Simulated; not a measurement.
## LiO: the change of pressure with volume per atom

Results calculated with a development build, not measured. Equation of state of a cubic crystal from periodic Kohn-Sham density functional theory without spin; pressure corrected for the finite basis.

Cell of the first row (space group Fm-3m, No. 225):
```
cell vectors (Å)
   0.0000     1.9782     1.9782
   1.9782     0.0000     1.9782
   1.9782     1.9782     0.0000
atoms (fractions of the cell vectors)
Li  0.00000  0.00000  0.00000
O   0.50000  0.50000  0.50000
```

Settings of every row: formula LiO; structure type rock salt; functional r2SCAN; spin treatment none; k mesh 14x14x14; occupation method fermi-dirac; occupation width 0.1 eV; wave cutoff 700 eV; datasets hard PAW; density cutoff ratio 4; xc grid level 2.

Limits: a cubic model structure, not a phase known at ambient conditions; modest k-mesh, values are not fully converged in k; no spin polarisation, a magnetic state may lie lower; pseudopotentials made with PBE, not this functional; the SCF threshold is loose for a stress in some rows.

```csv
row,volume per atom (Å³),pressure (GPa),energy above lowest point (meV/atom)
1,7.741,3.874,3.75
2,7.993,?,?
3,8.246,-1.494,0.46
4,8.498,-3.59,4.51
5,8.751,-5.368,11.58
```

Question: what pressure should row 2 give?

Worked fit of pressure. Take u = (V_r/V)^(2/3) − 1 with V_r = 8.372 Å³ an atom, which is twice the finite (Eulerian) strain; such expansions in the strain, on which the Birch-Murnaghan equation of state is built, carry the rest volume and the bulk modulus. The shown rows have u = 0.05363, 0.01016, -0.00991, -0.02909. Least squares give pressure = −2.5852 + 104.373 × u + 299.59 × u² GPa; a straight line predicts inner rows, each left out in turn, worse (root mean square 0.31 against 0.00033 GPa). All shown rows lie on it to the printed digit. The pressure vanishes at u = 0.0232, or V = 8.089 Å³ an atom, and there the bulk modulus at fixed shape and fractions is B = −V dP/dV = (2/3)(1 + u) dP/du = 80.7 GPa. The withheld row has u = 0.03137, so the fit gives −2.5852 + 104.373 × (0.03137) + 299.59 × (0.03137)² = 0.984 GPa.

The calculation gave 0.971 GPa. The fit lies 0.013 GPa (1.3 % of the value, 0.14 % of the column's range) above it; its largest miss of a shown row is 0.000 GPa.

The other values of row 2: energy above lowest point 0 meV/atom.
